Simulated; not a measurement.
K2S built on the antifluorite prototype, relaxed with r2SCAN in a PAW code. It is cubic, Fm-3m (No. 225); conventional cell a = 7.406 Å, 33.84 Å³ an atom. S is surrounded by 8 K at 3.21 Å; K is surrounded by 4 S at 3.21 Å.

The axes x, y and z are those of this cell:
```
CELL_PARAMETERS angstrom
0.00000 3.70276 3.70276
3.70276 0.00000 3.70276
3.70276 3.70276 0.00000
ATOMIC_POSITIONS crystal
S 0.00000 0.00000 0.00000
K 0.25000 0.25000 0.25000
K 0.75000 0.75000 0.75000
```

Unstrained: PBE gives an indirect gap of 2.381 eV, from X to Γ; the least direct gap is 2.577 eV at Γ. The r2SCAN gap is indirect, 2.754 eV (X to Γ), below the direct gap of 2.951 eV at Γ. HSE06 gives an indirect gap of 3.309 eV, from X to Γ; the least direct gap is 3.496 eV at Γ. Meshes: PBE 6×6×6, r2SCAN 6×6×6, HSE06 4×4×4. Strains are changes of length per length. After each strain the atoms were relaxed again with r2SCAN within the symmetry that the strain leaves, so tilts or polar shifts that break it weren't tested; points keep the names that they have in the unstrained zone. No spin polarisation and no zero-point or thermal motion.

(1) One strain changed the r2SCAN stress by xx -0.93, yy -0.93, zz -0.01 GPa (compression positive) and the gap by -0.112 eV (PBE), -0.108 eV (r2SCAN), -0.122 eV (HSE06). Which kind of strain was it, and roughly how large?

(2) Estimate what uniaxial +2.53 % along x, other directions held does to the gap.

(3) For epitaxial -2.37 % in the plane normal to [111], how far does the free direction move, and what happens to the gap?

## Answers

(1) Epitaxial +2.49 % in the xy plane, free normal strain -1.69 %. The pattern of the stress gives the kind; the size needs the stiffness, so it is an estimate.

(2) PBE: the gap goes from 2.381 to 2.295 eV (-0.086 eV). r2SCAN: the gap goes from 2.754 to 2.670 eV (-0.084 eV). HSE06: the gap goes from 3.309 to 3.215 eV (-0.094 eV). The r2SCAN energy rises by 2.3 meV an atom.

(3) The normal strain at zero normal stress is +2.12 %, 0.89 of the in-plane strain with the sign turned. PBE: the gap goes from 2.381 to 2.418 eV (+0.037 eV). r2SCAN: the gap goes from 2.754 to 2.790 eV (+0.036 eV). HSE06: the gap goes from 3.309 to 3.355 eV (+0.046 eV).

The meshes of the hybrids are coarse, so their gaps aren't converged to the digits shown.

Wall times with 3 atoms in the input: PBE single point (4 runs), 1.1 to 1.3 s each; r2SCAN single point (4 runs), 2.7 to 3.2 s each; HSE06 single point (4 runs), 25 to 40 s each. They ran on 2 to 4 threads (processor not recorded). Launch command of the longest: `dft run input.yaml --threads 2 --pin off --max-ram 2211MiB --backend cpu --events-out ev --progress --plain --runs-dir out`. The times give a sense of scale, and aren't a controlled comparison. The program was a development build.
